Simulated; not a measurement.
Ga4As3P, ordered on the zincblende lattice (P-43m) with 8 atoms a cell, relaxed with r2SCAN: space group P-43m (No. 215), cubic; conventional cell a = 5.612 Å, 22.09 Å³ an atom. Around P lie 4 Ga at 2.39 Å; around Ga lie 1 P at 2.39 Å and 3 As at 2.44 Å; around As lie 4 Ga at 2.44 Å. The primitive cell holds 8 atoms in 176.70 Å³. All values are calculated for a non-magnetic cell, which may be hypothetical.

Computed values: Without spin-orbit coupling PBE's valence top is a threefold level at Γ and the gap is 0.776 eV; with it the level splits into four states above two, Δ₀ = 0.279 eV apart. HSE06 (4×4×4) gives a least gap of 1.68 eV, direct. In PBE's bands the lowest conduction level rises by 0.201 eV from Γ to the point 0.0560 1/Å along Γ–X; the direct gap at Γ is 0.78 eV.

Problem. What is the density?

Solution. The cell holds 1 P, 4 Ga, 3 As: M = 1×30.974 + 4×69.723 + 3×74.922 = 534.63 u in V = 176.70 Å³. ρ = 1.66054 × M/V = 1.66054 × 534.63/176.70 = 5.024 g/cm³, for the static r2SCAN lattice.

Problem. If the centre of gravity stays and the conduction band doesn't move, what gap follows with spin-orbit coupling?

Solution. The fourfold level rises by Δ₀/3 = 0.093 eV and the twofold one falls by 2Δ₀/3, so E_g ≈ 0.776 − 0.093 = 0.683 eV. The PBE+SOC run gives 0.686 eV, +0.003 eV from the estimate.

Problem. At what wavelength does absorption set in by HSE06, excitons left aside?

Solution. λ = 1239.84 eV nm/E: 738 nm for the least gap.

Problem. Estimate the electron mass at Γ from the rise of PBE's conduction level.

Solution. A parabola gives m*/mₑ = (ħ²/2mₑ) k²/ΔE = 3.810 × 0.0560²/0.201 = 0.059. The band flattens away from Γ; with E(1 + E/E_g) = ħ²k²/2m* the mass at the edge is 0.059/(1 + 0.201/0.78) = 0.047 (1/E_g is only a rough value for the bending). It is PBE's mass, and a gap that is too small makes it too light.

Only the levels marked +SOC include spin-orbit coupling.

The meshes of the hybrids are coarse, so their gaps aren't converged to the digits shown.

Cost: 5 timed runs behind this (inputs of 8 atoms) needed 11 s to 2.6 min of wall time each (median 27 s), on 4 threads of Arm Neoverse V1. For example: PBE band structure, 11 s; PBE relaxation, 17 s; r2SCAN relaxation, 27 s; HSE06 single point, 2.6 min. Launch command: `dft run input.yaml --threads 4 --pin off --max-ram 6451MiB --backend cpu --events-out ev --progress --plain --runs-dir out`. This isn't a like-for-like benchmark. The hosts were shared with other jobs. The program was a development build.
